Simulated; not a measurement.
# Phases of InAs at 5.3 GPa

Structure types of InAs are relaxed in primitive cells with their symmetry kept at 5.3 GPa, on PAW files; LAPW relaxes the small cells further and takes the PAW cell for the others (marked *). The enthalpy is E + pV at zero temperature, without zero-point motion. Only the types listed were tried, and differences under about 5 meV/atom are mesh noise. The real phase may be another.

All numbers are PBE results (scalar-relativistic) from the program, with Fermi–Dirac smearing of 0.1 eV, no spin polarisation. Methods: LAPW: all electrons, basis error target 0.5 meV/atom; PAW: frozen-core files, cutoff 420 eV.

k meshes: rocksalt 12×12×12, CsCl 12×12×12, zincblende 11×11×11, wurtzite 9×9×5, NiAs 10×10×6.

Problem. Order the types by LAPW enthalpy, lowest first.
A. wurtzite
B. CsCl
C. rocksalt
D. NiAs
E. zincblende

Solution. E (0 meV/atom), A (9 meV/atom), C (23 meV/atom), D (71 meV/atom), B (227 meV/atom).

```csv
start type,ends as,"a, b, c (Å)",V (Å³/atom),"H − H(lowest), LAPW (meV/atom)","same, PAW"
rocksalt,"rocksalt, Fm-3m","5.615, 5.615, 5.615",22.12,23.4,23.7
CsCl,"CsCl, Pm-3m","3.485, 3.485, 3.485",21.17,226.8,227.3
zincblende,"zincblende, F-43m","6.007, 6.007, 6.007",27.09,0.0,0.0
wurtzite*,"wurtzite, P6_3mc","4.236, 4.236, 6.972",27.08,8.6,8.6
NiAs*,"NiAs, P6_3/mmc","3.907, 3.907, 6.770",22.38,70.8,71.1
```

Problem. Split the lead of zincblende over wurtzite into energy and pV.

Solution. For wurtzite less zincblende: ΔE = +8.8 meV/atom, and p·ΔV = 5.3 GPa × -0.0072 Å³ × 6.242 meV/(GPa·Å³) = -0.2 meV/atom, together 8.6 meV/atom. zincblende wins by its internal energy, though it is the less dense.

Timing: 10 timed runs behind this (inputs of 2 to 4 atoms) took 3.8 to 57 s of wall time each (median 24 s), on one thread of Intel Xeon 6975P-C (Granite Rapids). Launch command: `dft run input.yaml --threads 1 --pin off --max-ram 3584MiB --backend cpu --events-out ev --progress --plain --runs-dir out`. The hosts were shared with other jobs. The program was a development build.
